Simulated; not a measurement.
# BaSnO3: the cost of one run

Method: DFT PBE, scalar-relativistic, plane waves, PAW.

### Step 1. Starting point

The cell holds 20 atoms (Ba3NdO12Sn4): a = 7.233 Å, b = 7.233 Å, c = 7.233 Å, α = 109.47°, β = 109.47°, γ = 109.47°.

As a file:

```
Nd Ba Sn O
1.0
    -4.17577    4.17577    4.17577
     4.17577   -4.17577    4.17577
     4.17577    4.17577   -4.17577
Nd Ba Sn O
1 3 4 12
Direct
  0.50710 0.49995 0.49740
  0.00000 0.00000 0.50000
  0.00000 0.50000 0.00000
  0.50000 0.00000 0.00000
  0.00000 0.00000 0.00000
  0.50000 0.50000 0.00000
  0.50000 0.00000 0.50000
  0.00000 0.50000 0.50000
  0.25206 0.00166 0.25416
  0.73660 0.49812 0.25006
  0.74125 0.00020 0.74975
  0.25687 0.50390 0.75057
  0.23975 0.24373 0.99076
  0.75247 0.75445 0.99973
  0.74942 0.24272 0.49954
  0.25449 0.75694 0.50777
  0.99891 0.25543 0.25098
  0.49852 0.74267 0.24244
  0.50474 0.25100 0.75620
  0.00371 0.75445 0.75508
```

The host was relaxed before at PBE: a = 4.176 Å, b = 4.176 Å, c = 4.176 Å, α = 90.00°, β = 90.00°, γ = 90.00° (conventional cell), 14.563 Å³/atom.

Places, in fractions of the supercell: Nd in place of Ba at (0.500, 0.500, 0.500). Its neighbours start displaced at random by about 0.03 Å.

### Step 2. Band edges of the host over the zone

Input file input.yaml:

```yaml
crystal:
  lattice:
    - [4.1757731368, 0.0, 0.0]
    - [0.0, 4.1757731368, 0.0]
    - [0.0, 0.0, 4.1757731368]
  atoms:
    - { symbol: Ba, position: [0.5, 0.5, 0.5] }
    - { symbol: Sn, position: [0.0, 0.0, 0.0] }
    - { symbol: O, position: [0.0, 0.5, 0.0] }
    - { symbol: O, position: [0.0, 0.0, 0.5] }
    - { symbol: O, position: [0.5, 0.0, 0.0] }
basis:
  ecutwfc: 420
  xc_grid: 2
kpoints:
  mp_grid: { grid: [8, 8, 8] }
  band_path: { path: [VBM, CBM], npoints: 2 }
hamiltonian:
  xc: pbe
scf:
  occupations: { method: gaussian, width: 0.02 }
output:
  forces: true
  stress: true
  eigenvalues: true
```

Command:

```console
$ dft run input.yaml --threads 8 --pin off --max-ram 14336MiB --backend cpu --events-out ev --progress --plain --runs-dir out
```

What time and memory should one allow on 8 threads of Arm Neoverse V1, shared host?

About 1.9 s, with a peak of 0.47 GiB.
